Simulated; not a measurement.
**Two states of BaCrF6**

```
CELL_PARAMETERS angstrom
3.72543 2.14532 2.39832
-3.69474 2.10575 2.38624
-0.01893 -4.28505 2.42249
ATOMIC_POSITIONS crystal
Ba 0.48628 0.51030 0.49742
F 0.27313 0.89762 0.27773
F 0.24810 0.23315 0.89054
F 0.89612 0.24389 0.26719
F 0.73337 0.11952 0.72455
Cr 0.10187 0.74180 0.74596
F 0.73967 0.74339 0.09284
F 0.98223 0.00353 0.99478
```

Single point with PBE, with U_eff = 2.37 eV on Cr d, V = 0.93 eV between Cr d and F p within 2.241 Å (all-electron-ortho-atomic projectors). Cutoff 420 eV, PAW datasets, 4×4×4 (shifted by 0, 0.5, 0 steps) k mesh, gaussian filling (width 0.1473 eV). The cell carries a charge of +2 e on a uniform background.

State A: F2 down, F4 down, F5 down, Cr6 up, F8 down (collinear spin). State B: no moments (no spin polarisation).

Problem. Compare the two self-consistent states.

Solution. State A is lower by 416.3 meV an atom at zero smearing; in free energy at this smearing B lies +412.9 meV an atom from A.

| state | free energy (meV/atom) | largest moment in a small sphere (μB) | net moment (μB/cell) | gap on mesh (eV) | pressure (GPa) | largest force (eV/Å) |
| --- | --- | --- | --- | --- | --- | --- |
| A | 0.0 | 2.92 | 1.90 | 0.11 | n/a | 3.68 |
| B | 412.9 | 0.00 | 0.00 | 0.05 (under the smearing) | n/a | 4.20 |

Origin: a cell with a point defect, so it need not be a known compound. Caveats: another magnetic order, which this cell may not hold, can open a gap; the k mesh is coarse if the cell is a metal; atoms or cell far from equilibrium; charged cell with a uniform background; the gap is not wide against the smearing.

Timing: of two timed runs behind this (inputs of 8 atoms), the shorter took 57 s of wall time and the longer 83 s, on one thread (processor not recorded). The program was a development build.
